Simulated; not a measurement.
Theory: DFT PBE, scalar-relativistic, plane waves, PAW. Cutoff 420 eV, Γ-centred meshes of about 0.25 Å⁻¹ or finer for metals and 0.3 Å⁻¹ for insulators (2π included), Gaussian smearing. No spin polarisation.

All energies are static (0 K, no zero-point motion).

Two relaxed structures of Mg₃CdS₂:

A.

```
CELL_PARAMETERS angstrom
3.62594 0.00000 0.00000
-1.81297 3.14016 0.00000
0.00000 0.00000 10.76604
ATOMIC_POSITIONS crystal
Mg 0.00000 0.00000 0.50000
Mg 0.33333 0.66667 0.21570
Mg 0.66667 0.33333 0.78430
Cd 0.00000 0.00000 0.00000
S 0.33333 0.66667 0.64203
S 0.66667 0.33333 0.35797
```

B.

```
CELL_PARAMETERS angstrom
3.62086 0.00000 0.00000
-1.81043 3.13575 0.00000
0.00000 0.00000 21.55291
ATOMIC_POSITIONS crystal
Mg 0.66667 0.33333 0.85771
Mg 0.00000 0.00000 0.00000
Mg 0.33333 0.66667 0.14229
Mg 0.00000 0.00000 0.50000
Mg 0.33333 0.66667 0.35771
Mg 0.66667 0.33333 0.64229
Cd 0.00000 0.00000 0.25000
Cd 0.00000 0.00000 0.75000
S 0.33333 0.66667 0.92904
S 0.66667 0.33333 0.07096
S 0.33333 0.66667 0.57096
S 0.66667 0.33333 0.42904
```

Problem. Which is lower in energy, and by how much?

Solution. A is lower, by 10 meV/atom. A has space group P-3m1 (No. 164), 20.4 Å³/atom and no gap on its mesh; B has space group P6_3/mmc (No. 194), 20.4 Å³/atom and no gap. Counting S atoms around Cd and Mg (those within 1.25 times the shortest such distance or 1.15 times the sum of covalent radii, 1.27 where that leaves under three; the shortest distance is added where it exceeds 1.18 times the sum of covalent radii; a slash parts the counts of unlike sites), A and B both have Mg 3/6, Cd 6 from 4.4 Å. Both come from trial cells of a structure search.

The k mesh leaves some 4 meV/atom of noise in the energy of each metallic cell. With atoms moved at random, A and B came back.

Wall time of the runs, where recorded: PBE cell relaxation (2 runs, 6 to 12 atoms), 31 to 98 s each on one thread; PBE phonon run, 3.8 min on 3 threads. They ran on Intel Xeon 6975P-C (Granite Rapids). Launch command of the longest: `dft run input.yaml --threads 3 --pin off --max-ram 7680MiB --backend cpu --events-out ev --progress --plain --runs-dir out`. This isn't a like-for-like benchmark. The hosts were shared, so the times are rough. The program was a development build.
